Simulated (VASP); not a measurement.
Here is a VASP 6.6.1 calculation.

File INCAR:

```
SYSTEM = N
PREC = Accurate ; ENCUT = 450
EDIFF = 1E-6 ; ISMEAR = 0
SIGMA = 0.005 ; LREAL = .False.
LASPH = .True. ; NELM = 200
ALGO = Normal ; ISIF = 2
LWAVE = .False. ; LCHARG = .False.
ISPIN = 2 ; MAGMOM = 3
LORBIT = 11 ; METAGGA = R2SCAN
LMIXTAU = .True. ; LUSE_VDW = .True.
IVDW_NL = 2 ; BPARAM = 11.95
CPARAM = 0.0093 ; AMIX = 0.2
BMIX = 1E-4 ; AMIX_MAG = 0.8
BMIX_MAG = 1E-4 ; ISYM = 0
```

KPOINTS

```
Automatic mesh
0
Gamma
  1 1 1
  0 0 0
```

POSCAR

```
N
1.0
   14.0000000000      0.0000000000      0.0000000000
    0.0000000000     14.5000000000      0.0000000000
    0.0000000000      0.0000000000     15.0000000000
N
1
Direct
    0.5000000000      0.5000000000      0.5000000000
```

Potentials or basis: VASP PAW PBE potentials, release 64 (N).

Launch:

```sh
$ cat potpaw_PBE.64/N/POTCAR > POTCAR
$ mpirun -np 2 vasp_gam > vasp.out
```

Question: What does it give for the net moment?

Answer: 3.00 μB per cell.

Question: What does it give for the gap between the frontier levels?

Answer: 5.72 eV.

Caveat: the PAW data sets were made with another functional, which shifts forces and pressure a little. r2SCAN opens gaps a little over a GGA but as a rule still falls short of measured ones.

Run time: the VASP run behind this needed 11 min of wall time on 2 MPI ranks of Intel Xeon 6975P-C (Granite Rapids). The host was shared with other jobs, which can slow a run.
